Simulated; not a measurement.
# MgO (001) on Fe(100): work function and capacitance, part 2 of 5

Aim: how a film of MgO (001) changes the work function of Fe(100), and how thick it looks to a field.

Plane-wave DFT, PBEsol, built-in PAW.

So far, work function, upper face (eV): step 2 (the bare metal) 4.03.

## (3) Film on the metal, relaxed, 7 atoms, units 1

System of this step: 1 unit of MgO (001) on Fe(100). The cell holds 7 atoms: 5 Fe, 1 Mg and 1 O. Cell: a = 2.977 Å, b = 2.977 Å, c = 25.653 Å, α = 90.0°, β = 90.0°, γ = 90.0°. Regions: metal, 5 atoms (5 Fe); film, 2 atoms (1 Mg and 1 O). Vacuum lies along c.

The structure is relaxed first, because levels and dipoles at a surface follow the positions of the outer atoms.

Input file input.yaml:

```yaml
crystal:
  lattice:
    - [2.97691955, 0.0, 0.0]
    - [0.0, 2.97691955, 0.0]
    - [0.0, 0.0, 25.6534719083]
  atoms:
    - { symbol: Fe, position: [0.0, 0.0, 0.3508297057], spin: 2.5 }
    - { symbol: Fe, position: [0.5, 0.5, 0.4051544373], spin: 2.5 }
    - { symbol: Fe, position: [0.0, 0.0, 0.459479169], spin: 2.5 }
    - { symbol: Fe, position: [0.5, 0.5, 0.5138039006], spin: 2.5 }
    - { symbol: Fe, position: [0.0, 0.0, 0.5681286323], spin: 2.5 }
    - { symbol: Mg, position: [0.5, 0.5, 0.6491702943] }
    - { symbol: O, position: [0.0, 0.0, 0.6491702943] }
magnetization:
  spin_polarized: true
kpoints:
  mp_grid: { grid: [12, 12, 1] }
hamiltonian:
  xc: pbesol
scf:
  occupations: { method: fermi_dirac, width: 0.1 }
  convergence: { dr2_threshold: 1.0e-09 }
efield:
  axis: 3
  dipole_correction: true
  ramp_position: 0.97
  ramp_width: 0.06
relax:
  f_tol: 0.01
  max_steps: 90
  constraints: [{ sites: [0, 1] }]
output:
  write_potential: true
  write_density: true
  volumetric_format: npy
```

Command:

```sh
dft run input.yaml --threads 4 --pin off --max-ram 8192MiB --backend cpu --events-out ev --progress --plain --runs-dir out
```

Numbers of over 12 decimals in the logs are rounded to 6 here.

What it wrote:

```text
[...]
Crystal: 7 atoms, lattice volume = 227.342 Å³
Basis set: ecut = 420 eV, 4305 PW (Γ), exchange–correlation on 40×40×360 points (8 copies of the dense FFT grid, shifted against one another)
Bands: 66, of which v1, the nominal top of the filled ones, is band 48 counted from 1 (47 counted from 0)
Symmetry: 8 space group operations
k-points: 28 of 144
[...]
Starting moments: Σ|m| = 12.5 μB on 5 of 7 sites
[...]
SCF iter   1: F=—  HF=-24717.739871 eV  |F-HF|=—  |Δ(HF+E_count)|=         —  Δρ=4.74e-2 (↑2.72e-2 ↓4.74e-2)  dr2=1.75e1  dr2_m=9.57e-1  M=12.591 μB ∫|m|=12.750 μB  β_m=1.00  ethr=3.10e-3  p=-0.000 e·Å  D=-4.74e-7 V/Å  ΔV_dip=0.00 eV  dr2_dipole=2.23e-1  V_vac-E_F(+/−)=7.45/7.45 eV  ⟨swp⟩=10.6  Hψ=18536  notcnv=0  defer=66
[...]
SCF iter  17: F=-24716.326680 eV  HF=-24716.326680 eV  |F-HF|=3.89e-10  |Δ(HF+E_count)|=  2.40e-10  Δρ=2.57e-7 (↑1.26e-7 ↓2.57e-7)  dr2=3.50e-10  dr2_m=1.46e-11  M=13.577 μB ∫|m|=14.166 μB  ethr=1.00e-12  p=0.084 e·Å  D=6.70e-2 V/Å  ΔV_dip=-1.72 eV  dr2_dipole=9.76e-12  V_vac-E_F(+/−)=2.19/3.91 eV  ⟨swp⟩=5.7  Hψ=17699  notcnv=0
SCF 1 converged in 17 iterations: F = -24716.326680 eV  dr2 = 3.50e-10
[...]
relax step   1: F+E_penalty+E_count = -24716.32667982 eV  Δ(F+E_penalty+E_count) = +0.000e0 eV  max|allowed force component| = 8.944e-1 eV/Å  Δτ_max = 0.0000 Å  (17 SCF iters, accepted)
[...]
SCF iter  13: F=-24716.468596 eV  HF=-24716.468596 eV  |F-HF|=8.33e-10  |Δ(HF+E_count)|=  1.46e-10  Δρ=2.31e-7 (↑1.88e-7 ↓2.31e-7)  dr2=5.90e-10  dr2_m=2.04e-11  M=13.445 μB ∫|m|=14.018 μB  ethr=1.00e-12  p=0.081 e·Å  D=6.41e-2 V/Å  ΔV_dip=-1.65 eV  dr2_dipole=9.47e-11  V_vac-E_F(+/−)=2.27/3.92 eV  ⟨swp⟩=5.5  Hψ=18925  notcnv=0
SCF 2 converged in 13 iterations: F = -24716.468596 eV  dr2 = 5.90e-10
relax step   2: F+E_penalty+E_count = -24716.46859644 eV  Δ(F+E_penalty+E_count) = -1.419e-1 eV  max|allowed force component| = 5.110e-1 eV/Å  Δτ_max = 0.1949 Å  (13 SCF iters, accepted)
SCF iter   1: F=—  HF=-24716.502354 eV  |F-HF|=—  |Δ(HF+E_count)|=         —  Δρ=7.22e-3 (↑5.81e-3 ↓7.22e-3)  dr2=1.13e-1  dr2_m=6.61e-2  M=13.276 μB ∫|m|=13.835 μB  β_m=1.00  ethr=1.22e-3  p=0.081 e·Å  D=6.41e-2 V/Å  ΔV_dip=-1.65 eV  dr2_dipole=7.99e-3  V_vac-E_F(+/−)=2.31/3.95 eV  ⟨swp⟩=6.3  Hψ=11888  notcnv=0  defer=149
[...]
SCF iter  13: F=-24716.537091 eV  HF=-24716.537091 eV  |F-HF|=2.36e-10  |Δ(HF+E_count)|=  1.24e-10  Δρ=2.07e-7 (↑1.21e-7 ↓2.07e-7)  dr2=2.29e-10  dr2_m=1.08e-11  M=13.243 μB ∫|m|=13.802 μB  ethr=1.00e-12  p=0.062 e·Å  D=4.92e-2 V/Å  ΔV_dip=-1.26 eV  dr2_dipole=6.34e-12  V_vac-E_F(+/−)=2.64/3.91 eV  ⟨swp⟩=5.7  Hψ=18985  notcnv=0
SCF 3 converged in 13 iterations: F = -24716.537091 eV  dr2 = 2.29e-10
relax step   3: F+E_penalty+E_count = -24716.53709099 eV  Δ(F+E_penalty+E_count) = -6.849e-2 eV  max|allowed force component| = 2.324e-1 eV/Å  Δτ_max = 0.1987 Å  (13 SCF iters, accepted)
[...]
relax step   4: F+E_penalty+E_count = -24716.54553221 eV  Δ(F+E_penalty+E_count) = -8.441e-3 eV  max|allowed force component| = 1.868e-1 eV/Å  Δτ_max = 0.1543 Å  (14 SCF iters, accepted)
[...]
relax step   5: F+E_penalty+E_count = -24716.54951846 eV  Δ(F+E_penalty+E_count) = -3.986e-3 eV  max|allowed force component| = 1.135e-1 eV/Å  Δτ_max = 0.0488 Å  (13 SCF iters, accepted)
[...]
relax step   6: F+E_penalty+E_count = -24716.55062619 eV  Δ(F+E_penalty+E_count) = -1.108e-3 eV  max|allowed force component| = 1.223e-2 eV/Å  Δτ_max = 0.0160 Å  (11 SCF iters, accepted)
SCF iter   1: F=—  HF=-24716.550792 eV  |F-HF|=—  |Δ(HF+E_count)|=         —  Δρ=1.08e-4 (↑1.08e-4 ↓8.44e-5)  dr2=9.58e-5  dr2_m=1.06e-5  M=13.046 μB ∫|m|=13.596 μB  β_m=1.00  ethr=4.42e-7  p=0.067 e·Å  D=5.35e-2 V/Å  ΔV_dip=-1.37 eV  dr2_dipole=2.39e-5  V_vac-E_F(+/−)=2.50/3.87 eV  ⟨swp⟩=2.8  Hψ=7189  notcnv=0  defer=201
[...]
SCF iter  11: F=-24716.550638 eV  HF=-24716.550638 eV  |F-HF|=5.86e-10  |Δ(HF+E_count)|=  1.46e-11  Δρ=2.73e-7 (↑1.45e-7 ↓2.73e-7)  dr2=5.51e-10  dr2_m=6.06e-11  M=13.046 μB ∫|m|=13.596 μB  ethr=1.00e-12  p=0.067 e·Å  D=5.33e-2 V/Å  ΔV_dip=-1.37 eV  dr2_dipole=1.24e-10  V_vac-E_F(+/−)=2.51/3.87 eV  ⟨swp⟩=6.0  Hψ=17916  notcnv=0
SCF 7 converged in 11 iterations: F = -24716.550638 eV  dr2 = 5.51e-10
relax step   7: F+E_penalty+E_count = -24716.55063840 eV  Δ(F+E_penalty+E_count) = -1.221e-5 eV  max|allowed force component| = 2.391e-3 eV/Å  Δτ_max = 0.0030 Å  (11 SCF iters, accepted)
NSCF: frozen V_eff on 28 k-points
[...]
SCF converged after 11 iterations
Magnetization: 13.0458 μB (54.5229 up, 41.4771 down)
Absolute magnetization: 13.5963 μB (∫|ρ↑−ρ↓|, with the PAW one-centre terms)
[...]
Per-site moments (μB) at R_I (Å): [(3.004962, 1.041364), (2.435269, 1.019717), (2.459456, 1.019717), (2.436969, 0.997930), (2.496216, 0.842802), (-0.00576085, 0.870472), (0.038433, 0.842802)]
Free energy (F): -24716.550638 eV
[...]
Internal energy: -24716.354535 eV  (E = F + TS)
E sigma→0 (E₀):  -24716.452587 eV
Entropy (-TS):   -0.196104 eV (-28.015 meV/atom)
Fermi energy:    3.520657 eV
Dipole field:    D = 0.053251 V/Å  (p = 0.066903 e·Å, saw-weighted, corrected)
Work function:   Φ+ = 2.5083 eV   Φ− = 3.8744 eV
[...]
--- Forces (eV/Å), atoms counted from 1 ---
  atom   1  Fe    -0.00000000     0.00000000     1.01692568
  atom   2  Fe    -0.00000000     0.00000000    -1.01772906
  atom   3  Fe    -0.00000000     0.00000000     0.00067433
  atom   4  Fe    -0.00000000     0.00000000     0.00127917
  atom   5  Fe    -0.00000000     0.00000000     0.00042049
  atom   6  Mg    -0.00000000     0.00000000     0.00083505
  atom   7  O     -0.00000000     0.00000000    -0.00239117
  max |Σ_I F_I| component: 1.45e-5 eV/Å
--- Band table (eV; the first three rows and the last of 56) ---
  k-point 0 ↑: bands = [... 44 lower, 1.5527, 1.6035, 1.8703, 1.8801, 1.8801, 2.2988, 2.3452, 2.8284, ... 14 higher]
  k-point 1 ↑: bands = [... 44 lower, 1.6059, 1.6152, 1.7251, 1.8968, 2.1800, 2.2768, 2.3554, 2.6386, ... 14 higher]
  k-point 2 ↑: bands = [... 44 lower, 1.7077, 1.7272, 1.8765, 2.0067, 2.2246, 2.3898, 2.3905, 2.5853, ... 14 higher]
  k-point 27 ↓: bands = [... 44 lower, 4.6732, 4.6875, 5.0507, 5.0952, 5.1787, 5.1787, 5.2288, 5.2565, ... 14 higher]
--- Relaxed structure (7 steps of the walk, 7 accepted, 0 SCFs on fresh bases) ---
  F+E_penalty+E_count = -24716.55063840 eV   max|allowed force component| = 2.391e-3 eV/Å
  atoms:
    - { symbol: Fe, position: [0.0, 0.0, 0.350830] }
    - { symbol: Fe, position: [0.5, 0.5, 0.4051544373] }
    - { symbol: Fe, position: [0, 0.0, 0.455679] }
    - { symbol: Fe, position: [0.5, 0.5, 0.509039] }
    - { symbol: Fe, position: [0, 0.0, 0.555517] }
    - { symbol: Mg, position: [0.5, 0.5, 0.629370] }
    - { symbol: O, position: [0, 0.0, 0.635161] }
```

Wall time 3.4 min (4 threads of Arm Neoverse V1, shared host); peak memory 0.98 GiB.

Relaxation path:

| step | energy less that of the first step (eV) | largest force component (eV/Å) |
| --- | --- | --- |
| 1 | 0.0000 | 0.8944 |
| 2 | -0.1419 | 0.5110 |
| 3 | -0.2104 | 0.2324 |
| 4 | -0.2189 | 0.1868 |
| 5 | -0.2228 | 0.1135 |
| 6 | -0.2239 | 0.0122 |
| 7 | -0.2240 | 0.0024 |

Forces are held to the 8 operations that the run works with; a distortion that breaks them can't arise in this run.

The atoms that moved most (Å):

| atom | dx | dy | dz | length |
| --- | --- | --- | --- | --- |
| Mg6 | 0.000 | 0.000 | -0.508 | 0.508 |
| O7 | 0.000 | 0.000 | -0.359 | 0.359 |
| Fe5 | 0.000 | 0.000 | -0.324 | 0.324 |
| Fe4 | 0.000 | 0.000 | -0.122 | 0.122 |
| Fe3 | 0.000 | 0.000 | -0.097 | 0.097 |

The relaxed structure:

```cif
data_structure
_symmetry_space_group_name_H-M 'P 1'
_symmetry_Int_Tables_number 1
_cell_length_a 2.9769
_cell_length_b 2.9769
_cell_length_c 25.6535
_cell_angle_alpha 90.000
_cell_angle_beta 90.000
_cell_angle_gamma 90.000
_cell_volume 227.34
loop_
_atom_site_label
_atom_site_type_symbol
_atom_site_fract_x
_atom_site_fract_y
_atom_site_fract_z
_atom_site_occupancy
Fe1 Fe 0.00000 0.00000 0.35083 1
Fe2 Fe 0.50000 0.50000 0.40515 1
Fe3 Fe 0.00000 0.00000 0.45568 1
Fe4 Fe 0.50000 0.50000 0.50904 1
Fe5 Fe 0.00000 0.00000 0.55552 1
Mg6 Mg 0.50000 0.50000 0.62937 1
O7 O 0.00000 0.00000 0.63516 1
```

This step gave:

- energy at zero smearing: -24716.4526 eV
- total moment: 13.05 μB
- site moments: 3.005, 2.435, 2.459, 2.437, 2.496, -0.005761, 0.03843 μB
- work function, upper face: 2.508 eV
- work function, lower face: 3.874 eV
- dipole along the normal: 0.06690 e·Å
- step between the vacuum levels: -1.366 eV

Running mean over 1.394 and then 2.105 Å of the planar mean; the ramp of the sawtooth is left out. Electron's electrostatic potential energy less the Fermi level against z:

| z (Å) | electron's electrostatic potential energy less the Fermi level (eV) |
| --- | --- |
| 3.0 | 3.87 |
| 3.5 | 3.87 |
| 4.0 | 3.87 |
| 4.5 | 3.87 |
| 5.0 | 3.87 |
| 5.5 | 3.85 |
| 6.0 | 3.79 |
| 6.5 | 3.59 |
| 7.0 | 2.91 |
| 7.5 | 1.21 |
| 8.0 | -1.41 |
| 8.5 | -4.28 |
| 9.0 | -6.82 |
| 9.5 | -8.47 |
| 10.0 | -9.20 |
| 10.5 | -9.45 |
| 11.0 | -9.53 |
| 11.5 | -9.54 |
| 12.0 | -9.50 |
| 12.5 | -9.66 |
| 13.0 | -9.96 |
| 13.5 | -9.94 |
| 14.0 | -9.22 |
| 14.5 | -8.23 |
| 15.0 | -8.01 |
| 15.5 | -8.38 |
| 16.0 | -8.36 |
| 16.5 | -7.20 |
| 17.0 | -4.64 |
| 17.5 | -1.38 |
| 18.0 | 1.14 |
| 18.5 | 2.17 |
| 19.0 | 2.42 |
| 19.5 | 2.48 |
| 20.0 | 2.50 |
| 20.5 | 2.50 |
| 21.0 | 2.51 |
| 21.5 | 2.51 |
| 22.0 | 2.51 |
| 22.5 | 2.51 |

Site moment by atom:

| atom | site moment (μB) |
| --- | --- |
| Fe1 | 3.00 |
| Fe2 | 2.44 |
| Fe3 | 2.46 |
| Fe4 | 2.44 |
| Fe5 | 2.50 |
| Mg6 | -0.01 |
| O7 | 0.04 |

The relaxation took 7 steps and lowered the energy by 0.22 eV; the largest force on the free atoms ends at 0.0024 eV/Å.

The work function is now 2.51 eV, -1.52 eV from the bare metal.

## (4) Single point, 7 atoms, units 1, field 0.1 V/Å

A sawtooth potential applies the field, turning back in the middle of the vacuum. With the dipole correction the typed value is the field outside the slab. The induced dipole is small, so the SCF threshold is tight.

Input file input.yaml:

```yaml
crystal:
  lattice:
    - [2.97691955, 0.0, 0.0]
    - [0.0, 2.97691955, 0.0]
    - [0.0, 0.0, 25.6534719083]
  atoms:
    - { symbol: Fe, position: [0.0, 0.0, 0.3508297057], spin: 2.5 }
    - { symbol: Fe, position: [0.5, 0.5, 0.4051544373], spin: 2.5 }
    - { symbol: Fe, position: [0.0, 0.0, 0.4556791871], spin: 2.5 }
    - { symbol: Fe, position: [0.5, 0.5, 0.5090386359], spin: 2.5 }
    - { symbol: Fe, position: [0.0, 0.0, 0.555516505], spin: 2.5 }
    - { symbol: Mg, position: [0.5, 0.5, 0.629369825] }
    - { symbol: O, position: [0.0, 0.0, 0.6351609014] }
magnetization:
  spin_polarized: true
kpoints:
  mp_grid: { grid: [12, 12, 1] }
hamiltonian:
  xc: pbesol
scf:
  occupations: { method: fermi_dirac, width: 0.1 }
  convergence: { dr2_threshold: 1.0e-10 }
efield:
  axis: 3
  dipole_correction: true
  ramp_position: 0.9455
  ramp_width: 0.0927
  amplitude: 0.1
output:
  write_potential: true
  write_density: true
  volumetric_format: npy
```

What it wrote:

```text
[...]
Crystal: 7 atoms, lattice volume = 227.342 Å³
Basis set: ecut = 420 eV, 4305 PW (Γ)
Bands: 66, of which v1, the nominal top of the filled ones, is band 48 counted from 1 (47 counted from 0)
Symmetry: 8 space group operations
k-points: 28 of 144
[...]
Starting moments: Σ|m| = 12.5 μB on 5 of 7 sites
[...]
SCF iter   1: F=—  HF=-24718.443498 eV  |F-HF|=—  |Δ(HF+E_count)|=         —  Δρ=5.54e-2 (↑3.69e-2 ↓5.54e-2)  dr2=2.01e1  dr2_m=2.19e0  M=12.539 μB ∫|m|=12.697 μB  β_m=1.00  ethr=3.10e-3  p=0.049 e·Å  D=3.93e-2 V/Å  ΔV_dip=-1.01 eV  dr2_dipole=1.41e0  V_vac-E_F(+/−)=8.12/6.86 eV  ⟨swp⟩=11.1  Hψ=19518  notcnv=0  defer=85
[...]
SCF iter  17: F=-24716.559859 eV  HF=-24716.559859 eV  |F-HF|=1.46e-10  |Δ(HF+E_count)|=  1.02e-10  Δρ=8.20e-8 (↑8.20e-8 ↓4.06e-8)  dr2=1.66e-11  dr2_m=4.87e-12  M=13.043 μB ∫|m|=13.593 μB  ethr=1.00e-12  p=0.117 e·Å  D=9.34e-2 V/Å  ΔV_dip=-2.40 eV  dr2_dipole=3.92e-13  V_vac-E_F(+/−)=3.11/3.25 eV  ⟨swp⟩=13.9  Hψ=16514  notcnv=0
SCF 1 converged in 17 iterations: F = -24716.559859 eV  dr2 = 1.66e-11
[...]
SCF converged after 17 iterations
Magnetization: 13.0427 μB (54.5214 up, 41.4786 down)
Absolute magnetization: 13.5935 μB (∫|ρ↑−ρ↓|, with the PAW one-centre terms)
[...]
Per-site moments (μB) at R_I (Å): [(3.003462, 1.041364), (2.435732, 1.019717), (2.459053, 1.019717), (2.437425, 0.997930), (2.495795, 0.842802), (-0.00586187, 0.870472), (0.038670, 0.842802)]
Free energy (F): -24716.559859 eV
[...]
Internal energy: -24716.363361 eV  (E = F + TS)
E sigma→0 (E₀):  -24716.461610 eV
Entropy (-TS):   -0.196498 eV (-28.071 meV/atom)
Fermi energy:    3.493740 eV
Dipole field:    D = 0.093416 V/Å  (p = 0.117365 e·Å, saw-weighted, corrected)
Work function:   not extracted (applied field tilts the vacuum); planar V_es + V_field profile in the machine report
[...]
--- Band table (eV; the first three rows and the last of 56) ---
  k-point 0 ↑: bands = [... 44 lower, 1.5192, 1.5767, 1.8438, 1.8539, 1.8539, 2.2720, 2.3182, 2.8014, ... 14 higher]
  k-point 1 ↑: bands = [... 44 lower, 1.5744, 1.5892, 1.6976, 1.8704, 2.1534, 2.2495, 2.3285, 2.6120, ... 14 higher]
  k-point 2 ↑: bands = [... 44 lower, 1.6811, 1.6976, 1.8501, 1.9796, 2.1963, 2.3631, 2.3637, 2.5587, ... 14 higher]
  k-point 27 ↓: bands = [... 44 lower, 4.6467, 4.6597, 5.0234, 5.0685, 5.1510, 5.1510, 5.2017, 5.2301, ... 14 higher]
```

The job ended after 47 s (4 threads; peak memory 1.2 GiB).

This step gave:

```yaml
energy_at_zero_smearing: -24716.4616 eV
total_moment: 13.04 μB
site_moments: 3.003, 2.436, 2.459, 2.437, 2.496, -0.005862, 0.03867 μB
dipole_along_the_normal: 0.1174 e·Å
```

The dipole is 0.117 e·Å.

## (5) Single point, 7 atoms, units 1, field -0.1 V/Å

Changes to input.yaml since step 4:

```diff
@@ -27,3 +27,3 @@
   ramp_width: 0.0927
-  amplitude: 0.1
+  amplitude: -0.1
 output:
```

What it wrote:

```text
[...]
Crystal: 7 atoms, lattice volume = 227.342 Å³
Basis set: ecut = 420 eV, 4305 PW (Γ)
Bands: 66, of which v1, the nominal top of the filled ones, is band 48 counted from 1 (47 counted from 0)
Symmetry: 8 space group operations
k-points: 28 of 144
[...]
Starting moments: Σ|m| = 12.5 μB on 5 of 7 sites
[...]
SCF iter   1: F=—  HF=-24718.443740 eV  |F-HF|=—  |Δ(HF+E_count)|=         —  Δρ=5.54e-2 (↑3.69e-2 ↓5.54e-2)  dr2=2.01e1  dr2_m=2.19e0  M=12.534 μB ∫|m|=12.691 μB  β_m=1.00  ethr=3.10e-3  p=-0.049 e·Å  D=-3.93e-2 V/Å  ΔV_dip=1.01 eV  dr2_dipole=1.33e0  V_vac-E_F(+/−)=6.86/8.13 eV  ⟨swp⟩=11.1  Hψ=19480  notcnv=0  defer=80
[...]
SCF iter  18: F=-24716.546489 eV  HF=-24716.546489 eV  |F-HF|=8.73e-11  |Δ(HF+E_count)|=  1.71e-10  Δρ=6.10e-8 (↑1.99e-8 ↓6.10e-8)  dr2=2.52e-11  dr2_m=1.25e-12  M=13.049 μB ∫|m|=13.599 μB  ethr=1.00e-12  p=0.016 e·Å  D=1.28e-2 V/Å  ΔV_dip=-0.33 eV  dr2_dipole=3.36e-12  V_vac-E_F(+/−)=1.85/4.45 eV  ⟨swp⟩=13.6  Hψ=15147  notcnv=0
SCF 1 converged in 18 iterations: F = -24716.546489 eV  dr2 = 2.52e-11
[...]
SCF converged after 18 iterations
Magnetization: 13.0491 μB (54.5246 up, 41.4754 down)
Absolute magnetization: 13.5993 μB (∫|ρ↑−ρ↓|, with the PAW one-centre terms)
[...]
Per-site moments (μB) at R_I (Å): [(3.006502, 1.041364), (2.434745, 1.019717), (2.459849, 1.019717), (2.436449, 0.997930), (2.496662, 0.842802), (-0.00564852, 0.870472), (0.038197, 0.842802)]
Free energy (F): -24716.546489 eV
[...]
Internal energy: -24716.350795 eV  (E = F + TS)
E sigma→0 (E₀):  -24716.448642 eV
Entropy (-TS):   -0.195695 eV (-27.956 meV/atom)
Fermi energy:    3.520249 eV
Dipole field:    D = 0.012789 V/Å  (p = 0.016068 e·Å, saw-weighted, corrected)
Work function:   not extracted (applied field tilts the vacuum); planar V_es + V_field profile in the machine report
[...]
--- Band table (eV; the first three rows and the last of 56) ---
  k-point 0 ↑: bands = [... 44 lower, 1.5592, 1.6030, 1.8694, 1.8791, 1.8791, 2.2983, 2.3448, 2.8280, ... 14 higher]
  k-point 1 ↑: bands = [... 44 lower, 1.6102, 1.6139, 1.7253, 1.8960, 2.1793, 2.2768, 2.3550, 2.6381, ... 14 higher]
  k-point 2 ↑: bands = [... 44 lower, 1.7071, 1.7296, 1.8755, 2.0065, 2.2256, 2.3893, 2.3901, 2.5846, ... 14 higher]
  k-point 27 ↓: bands = [... 44 lower, 4.6724, 4.6879, 5.0505, 5.0947, 5.1793, 5.1793, 5.2287, 5.2555, ... 14 higher]
```

The job ended after 48 s (4 threads; peak memory 1.2 GiB).

Numbers from this step:

```yaml
energy_at_zero_smearing: -24716.4486 eV
total_moment: 13.05 μB
site_moments: 3.007, 2.435, 2.460, 2.436, 2.497, -0.005649, 0.03820 μB
dipole_along_the_normal: 0.01607 e·Å
```

The dipole is 0.0161 e·Å.

(Part 2 of 5 ends here.)

[Logs are printed without paths, hosts, clocks, repeated set-up lines and the standing remarks that a program may print on its own settings, such as how far it seeks lower states.]

[Hosts, paths, dates, database ids (printed as entryN), source tags and the programs' standing remarks are cut or masked in the printed files.]

[Maps of the electrostatic potential energy from the program leave out the sawtooth potential of an applied field or a dipole correction, so their vacuum need not be flat; planar profiles and work functions include it.]
